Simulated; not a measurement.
The elements of this relaxed trial crystal are hidden behind letters.

```
lattice vectors (Å)
   4.3981    0.0000    0.0000
   0.0000    4.3981    0.0000
   0.0000    0.0000    4.3981
fractional positions
X 0.0000 0.5000 0.0000
X 0.0000 0.0000 0.5000
X 0.5000 0.0000 0.0000
Z 0.5000 0.0000 0.5000
Z 0.5000 0.5000 0.0000
Z 0.0000 0.5000 0.5000
```

Method: DFT PBE, scalar-relativistic, plane waves, PAW. Settings of the last relaxation (6-atom cell): 420 eV, 8×8×8 k points, Gaussian smearing of 0.10 eV, no spin polarisation.

* Space group: Pm-3m (No. 221)
* Conventional cell: a = 4.398 Å
* Volume per atom: 14.18 Å³
* Density: 2.41 g/cm³
* Energy over the elements: +0.07 eV/atom
* Gap on the 8×8×8 mesh of the 6-atom cell: 0 eV (a metal)

Energies are uncorrected and count from the elements' standard states at the same level.

Task: X is an s-block element of period 2 and Z is a p-block element of period 3. Which elements are they?

Result: X = Be, Z = S, so the formula is BeS. Density times volume gives a mean mass of 2.41 × 14.18/1.6605 = 20.6 u per atom, and this set has 20.5 u. Among the elements that the hints allow, noble gases aside, only these give it. Be is surrounded by 4 S at 2.20 Å; around S lie 4 Be at 2.20 Å.

A structure relaxed within its symmetry needn't be a true minimum. Another cell of BeS relaxed alike, in P6_3mc, lies 1.14 eV/atom lower, so this cell isn't the stable form at this level.

Wall time of the runs, where recorded: PBE single point (6 atoms), 0.96 s; PBE cell relaxation (3 runs, 4 to 6 atoms), 5.6 to 16 s each. They ran on one thread of Intel Xeon Platinum 8259CL (Skylake/Cascade Lake) or Intel Xeon Platinum 8375C (Ice Lake). Each time covers all that its run computed. The hosts were shared, and the program was a development build.
